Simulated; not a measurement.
All numbers below come from DFT PBE, scalar-relativistic, plane waves, PAW. All cells share a 420 eV cutoff and Γ-centred k meshes spaced at most about 0.3 Å⁻¹ (about 0.25 or finer for metals, 2π included). No spin polarisation.

All energies are static (0 K, no zero-point motion).

Two forms of Hf2ZrTe6 were relaxed alike.

A.

```cif
data_structure
_symmetry_space_group_name_H-M 'R-3:H'
_symmetry_Int_Tables_number 148
_cell_length_a 6.8949
_cell_length_b 6.8949
_cell_length_c 21.4809
_cell_angle_alpha 90.000
_cell_angle_beta 90.000
_cell_angle_gamma 120.000
_cell_volume 884.37
loop_
_atom_site_label
_atom_site_type_symbol
_atom_site_symmetry_multiplicity
_atom_site_Wyckoff_symbol
_atom_site_fract_x
_atom_site_fract_y
_atom_site_fract_z
_atom_site_occupancy
Zr1 Zr 3 a 0.00000 0.00000 0.00000 1
Hf1 Hf 6 c 0.33333 0.66667 0.33331 1
Te1 Te 18 f 0.33120 0.33329 0.25061 1
```

B.

```cif
data_structure
_symmetry_space_group_name_H-M 'P-3m1'
_symmetry_Int_Tables_number 164
_cell_length_a 3.9749
_cell_length_b 3.9749
_cell_length_c 21.4691
_cell_angle_alpha 90.000
_cell_angle_beta 90.000
_cell_angle_gamma 120.000
_cell_volume 293.76
loop_
_atom_site_label
_atom_site_type_symbol
_atom_site_symmetry_multiplicity
_atom_site_Wyckoff_symbol
_atom_site_fract_x
_atom_site_fract_y
_atom_site_fract_z
_atom_site_occupancy
Zr1 Zr 1 a 0.00000 0.00000 0.00000 1
Hf1 Hf 2 c 0.00000 0.00000 0.33208 1
Te1 Te 2 d 0.33333 0.66667 0.08386 1
Te2 Te 2 d 0.33333 0.66667 0.41473 1
Te3 Te 2 d 0.33333 0.66667 0.75050 1
```

Question: Which arrangement of the elements on these sites is preferred, and by what margin?

Answer: They are level within the accuracy (under 1 meV/atom apart). The two share one framework of sites and differ in which element sits where. A has Zr and Hf ordered on cadmium iodide sites, space group R-3 (No. 148), 32.8 Å³/atom and no gap on its mesh; B has Zr and Hf ordered on cadmium iodide sites, space group P-3m1 (No. 164), 32.6 Å³/atom and no gap. Counting Te atoms around Hf and Zr (those within 1.25 times the shortest such distance or 1.15 times the sum of covalent radii), A and B both have Hf 6, Zr 6. Both come from invented guesses.

The k mesh leaves some 4 meV/atom of noise in the energy of each metallic cell. No dispersion correction is applied, so the spacing and binding between layers, chains or molecules are poorly described (R-3, P-3m1), and this can change margins and order among such cells. These runs have no spin–orbit coupling, which can matter for Hf and Te. Cells relaxed within their symmetry can be saddle points.
